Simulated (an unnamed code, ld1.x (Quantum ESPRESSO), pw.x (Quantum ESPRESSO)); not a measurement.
Equation-of-state test of one RRKJ potential (Cr (Z = 24))

- Element: Cr (Z = 24)
- Generator: ld1.x (Quantum ESPRESSO) 7.5
- Type: norm-conserving RRKJ (Kleinman–Bylander form)
- Functional: PBE
- Relativity: scalar-relativistic
- Frozen core: [Ar]
- Valence charge: 6
- Reference configuration: 3d5.5 4s0.5 4p0
- Partial waves: 4p (bound, empty): rc 4.20 bohr; 3d (bound): rc 2.00 bohr; 4s (bound): rc 2.20 bohr
- Local potential: the s channel
- Core correction: a·sin(br)/r model core inside 1.55 bohr

Crystal test: bcc Cr in pw.x 7.5, no spin, 16³ k-points, Fermi–Dirac smearing 0.01 Ry, cutoffs 75/300 Ry. The reference is all-electron LAPW (unnamed code) with the same functional, mesh and smearing; V0 and B0 come from Birch–Murnaghan fits to the pressures at five volumes. Errors are pseudo minus all-electron; Δ is the rms difference of the E(V) curves that follow from these fits, minima aligned, over ±6 % about the mean V0. Mesh and smearing are coarse, so the numbers serve the comparison and aren't converged zero-temperature values; the lattice is a test structure that the element need not adopt. Spin polarisation and strong correlation are left out, which matters for this element.

```csv
V (Å³/atom),P all-electron (GPa),P pseudo (GPa)
10.998,14.15,28.75
11.288,6.38,19.91
11.577,-0.44,12.16
11.866,-6.41,5.37
12.156,-11.64,-0.58
```

All-electron: a0 = 2.849 Å (V0 = 11.56 Å³/atom), B0 = 256.7 GPa.

Pseudopotential: mean pressure error (GPa): +12.71; a0 (Å): 2.895; a0 error (%): +1.61; B0 error (%): -7.9; Δ (meV/atom): 30.7. The largest radius (4.20 bohr) exceeds half the bond length (2.33 bohr), so the spheres overlap, which is one possible source of error among others. This is a poor potential for the solid.

Task: At the middle volume, how do free energy and pressure move when the wave cutoff is lowered (ecutrho kept at four times it)?

Result:

| cutoff (Ry) | shift of F (meV/atom) | shift of P (GPa) |
| --- | --- | --- |
| 34 | +1450.1 | -142.13 |
| 45 | +26.6 | -1.80 |
| 60 | +5.9 | -0.82 |

The run at the middle volume (145 k-points, 9 iterations) took about 11 s on one core of a shared host (Neoverse-V1, 64 threads, 495 GiB, load 24).
